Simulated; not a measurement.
A 3-atom cell of MgF2 built on the fluorite structure (relaxed group Fm-3m) at its r2SCAN geometry, run in a PAW code at 3 levels of theory. (Calculated; spin-unpolarised; the phase may be known or hypothetical.)

The r2SCAN input:
```yaml
crystal:
  lattice:
    - [0.0, 2.4613373687, 2.4613373687]
    - [2.4613373687, 0.0, 2.4613373687]
    - [2.4613373687, 2.4613373687, 0.0]
  atoms:
    - { symbol: Mg, position: [0.0, 0.0, 0.0] }
    - { symbol: F, position: [0.75, 0.75, 0.75] }
    - { symbol: F, position: [0.25, 0.25, 0.25] }
kpoints:
  mp_grid: { grid: [10, 10, 10] }
  band_path:
    path:
      - [0.0, 0.0, 0.0]
      - [0.5, 0.0, 0.5]
      - [0.625, 0.25, 0.625]
      - [0.375, 0.375, 0.75]
      - [0.5, 0.5, 0.5]
      - [0.5, 0.25, 0.75]
      - [0.0, 0.5, 0.5]
    npoints: 1
hamiltonian:
  xc: r2scan
scf:
  occupations: { method: fixed }
  n_extra_bands: 4
output:
  forces: true
  stress: true
  eigenvalues: true
  write_density: true
  write_potential: true
  elf: true
  volumetric_format: npy
```

Main results, then, where recorded, the levels near the gap in eV from the Fermi energy (columns number the bands from 0), one row a point of the path (Γ, X, U, K, L, W, X):
```
Crystal: 3 atoms, lattice volume = 29.822 Å³
Symmetry: 48 space group operations
Space group: Fm-3m (ITA 225)
```
```
Basis set: ecut = 500 eV, 749 PW (Γ)
Bands: 16, of which v1, the nominal top of the filled ones, is band 12 counted from 1 (11 counted from 0)
k-points: 47 of 1000
Free energy (F): -3551.158125 eV
Fermi energy:    3.616665 eV
--- Stress (GPa, compression-positive) ---
        0.000160       0.000000       0.000000
        0.000000       0.000160       0.000000
        0.000000       0.000000       0.000160
  P = ⅓ Tr σ = 0.0002 GPa (0.002 kbar)
```
```tsv
band_8	band_9	band_10	band_11	band_12	band_13	band_14
-2.776	-0.689	-0.689	-0.689	7.339	16.138	16.138
-3.475	-0.365	-0.365	0.000	12.222	13.670	14.440
-3.125	-0.897	-0.761	-0.108	12.608	14.324	14.833
-3.125	-0.897	-0.761	-0.108	12.608	14.324	14.833
-1.969	-1.969	-1.909	-1.909	12.035	12.931	19.132
-2.040	-2.040	-0.225	-0.146	12.924	14.283	15.782
-3.475	-0.365	-0.365	0.000	12.222	13.670	14.440
```

r2SCAN gives an indirect gap of 7.34 eV, from X to Γ; the least direct gap is 8.03 eV at Γ.

HSE06. Against the first input these blocks differ (the band path and keys that only write files left aside):
```yaml
kpoints:
  mp_grid: { grid: [6, 6, 6] }
hamiltonian:
  xc: hse06
```

```
Basis set: ecut = 420 eV, 561 PW (Γ)
Bands: 16, of which v1, the nominal top of the filled ones, is band 12 counted from 1 (11 counted from 0)
k-points: 16 of 216
Exchange kernel: α = 0.2500, screened, ω = 0.2079 Å⁻¹, Wigner–Seitz truncation, v(0) = 1045.1314 eV·Å³, q-mesh 6×6×6
hybrid outer 1: dexx = +5.742e-3 eV, tail = 4.34e-5 eV
hybrid outer 2: dexx = +2.297e-7 eV, tail = 3.54e-8 eV, Δε = 2.44e-3 eV
Free energy (F): -3545.140165 eV
Fermi energy:    2.541700 eV
--- Stress (GPa, compression-positive) ---
        0.858090       0.000000       0.000000
        0.000000       0.858090       0.000000
        0.000000       0.000000       0.858090
  P = ⅓ Tr σ = 0.8581 GPa (8.581 kbar)
```
```tsv
band_8	band_9	band_10	band_11	band_12	band_13	band_14
-2.901	-0.708	-0.708	-0.708	8.705	17.436	17.436
-3.631	-0.377	-0.377	0.000	13.661	15.005	15.845
-3.265	-0.931	-0.792	-0.111	14.126	15.682	16.193
-3.265	-0.931	-0.792	-0.111	14.126	15.682	16.193
-2.052	-2.052	-1.997	-1.997	13.597	14.249	20.430
-2.128	-2.128	-0.235	-0.149	14.523	15.551	17.153
-3.631	-0.377	-0.377	0.000	13.661	15.005	15.845
```

The HSE06 gap is indirect, 8.70 eV (X to Γ), below the direct gap of 9.41 eV at Γ. The mean pressure is +0.9 GPa (compression positive), so HSE06 would enlarge the cell's volume. The stress of a hybrid is loosely converged here.

Question: In the first input these blocks are replaced (the band path and keys that only write files left aside):
```yaml
kpoints:
  mp_grid: { grid: [6, 6, 6] }
hamiltonian:
  xc: pbe0
```
What comes out?

Answer:
```
Basis set: ecut = 420 eV, 561 PW (Γ)
Bands: 16, of which v1, the nominal top of the filled ones, is band 12 counted from 1 (11 counted from 0)
k-points: 16 of 216
Exchange kernel: α = 0.2500, full range, Wigner–Seitz truncation, v(0) = 12001.7228 eV·Å³, q-mesh 6×6×6
hybrid outer 1: dexx = +7.101e-3 eV, tail = 6.57e-5 eV
hybrid outer 2: dexx = +4.968e-7 eV, tail = 4.07e-8 eV, Δε = 2.93e-3 eV
Free energy (F): -3545.528410 eV
Fermi energy:    2.125323 eV
--- Stress (GPa, compression-positive) ---
        0.766206       0.000000       0.000000
        0.000000       0.766206       0.000000
        0.000000       0.000000       0.766206
  P = ⅓ Tr σ = 0.7662 GPa (7.662 kbar)
```
```tsv
band_8	band_9	band_10	band_11	band_12	band_13	band_14
-2.909	-0.705	-0.705	-0.705	9.466	18.221	18.221
-3.643	-0.376	-0.376	0.000	14.431	15.784	16.641
-3.277	-0.934	-0.794	-0.111	14.898	16.478	16.977
-3.277	-0.934	-0.794	-0.111	14.898	16.478	16.977
-2.059	-2.059	-2.004	-2.004	14.370	15.044	21.225
-2.136	-2.136	-0.235	-0.148	15.292	16.350	17.939
-3.643	-0.376	-0.376	0.000	14.431	15.784	16.641
```
PBE0 gives an indirect gap of 9.47 eV, from X to Γ; the least direct gap is 10.17 eV at Γ. At this geometry PBE0 finds +0.8 GPa, compression counted positive: its own equilibrium volume is larger. (The program warns that its thresholds are loose for a hybrid's stress.)

The hybrids run on coarser meshes, which limits their stresses and small splittings of levels.

Totals of different functionals can't be compared.

The meshes of the hybrids are coarse, so their gaps aren't converged to the digits shown.

Wall-clock times with 3 atoms in the input: PBE band structure, 0.8 s on 2 threads; r2SCAN single point, 1.5 s on 2 threads; PBE relaxation, 1.9 s on 2 threads; r2SCAN relaxation, 4.9 s on 2 threads; PBE0 single point, 16 s on one NVIDIA H100 GPU, with 2 threads; HSE06 single point, 32 s on one NVIDIA H100 GPU, with 2 threads. They ran on 2 threads of AMD EPYC 7R13 (Zen 3), plus one NVIDIA H100 GPU for 2 of the runs. Each time covers all that its run computed. The hosts were shared, so the times are rough. The program was a development build.
